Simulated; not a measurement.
Method: DFT PBE, scalar-relativistic, plane waves, PAW. All cells share a 420 eV cutoff and Γ-centred k meshes spaced at most about 0.3 Å⁻¹ (about 0.25 or finer for metals, 2π included). No spin polarisation in the final relaxations.

Temperature and zero-point effects are left out.

Two relaxed structures of LiZrN:

A.

```yaml
crystal:
  lattice:
    - [3.15475, 0.00000, 0.00000]
    - [0.00000, 3.15475, 0.00000]
    - [0.00000, 0.00000, 4.11308]
  atoms:
    - { symbol: Li, position: [0.00000, 0.00000, 0.50000] }
    - { symbol: Zr, position: [0.50000, 0.50000, 0.00000] }
    - { symbol: N, position: [0.00000, 0.00000, 0.00000] }
```

B.

```yaml
crystal:
  lattice:
    - [3.29130, 0.00000, 0.00000]
    - [-1.64565, 2.85035, 0.00000]
    - [0.00000, 0.00000, 3.37119]
  atoms:
    - { symbol: Li, position: [0.00000, 0.00000, 0.50000] }
    - { symbol: Zr, position: [0.66667, 0.33333, 0.00000] }
    - { symbol: N, position: [0.33333, 0.66667, 0.50000] }
```

**Question.** Which is lower in energy, and by how much?

**Answer.** A is lower, by 0.38 eV/atom. A has space group P4/mmm (No. 123), 13.6 Å³/atom and no gap on its mesh; B has space group P-6m2 (No. 187), 10.5 Å³/atom and no gap. Counting N atoms around Li and Zr (those within 1.25 times the shortest such distance or 1.15 times the sum of covalent radii, 1.27 where that leaves under three), A has Li 2, Zr 4 and B has Li 3, Zr 6. The lower one is the more open, so pressure narrows the difference. In A, Li is surrounded by 2 N at 2.06 Å, 8 Zr at 3.03 Å and 4 Li at 3.15 Å; Zr has 4 N at 2.23 Å, 8 Li at 3.03 Å and 4 Zr at 3.15 Å; N is surrounded by 2 Li at 2.06 Å and 4 Zr at 2.23 Å. In B, Li has 3 N at 1.90 Å and 6 Zr at 2.54 Å; Zr is surrounded by 6 Li at 2.54 Å, 6 N at 2.54 Å and 8 Zr at 3.29–3.37 Å; N has 3 Li at 1.90 Å and 6 Zr at 2.54 Å. Both come from invented guesses.

Cells relaxed within their symmetry can be saddle points.

Of two of the runs behind this (PBE cell relaxation; inputs of 3 atoms), the shorter took 2.1 min of wall time and the longer 2.4 min, on one thread of Intel Xeon at 2.5 GHz (Skylake/Cascade Lake). Launch command: `dft run input.yaml --threads 1 --pin off --max-ram 2560MiB --backend cpu --events-out ev --progress --plain --runs-dir out`. The hosts were shared with other jobs. The program was a development build.
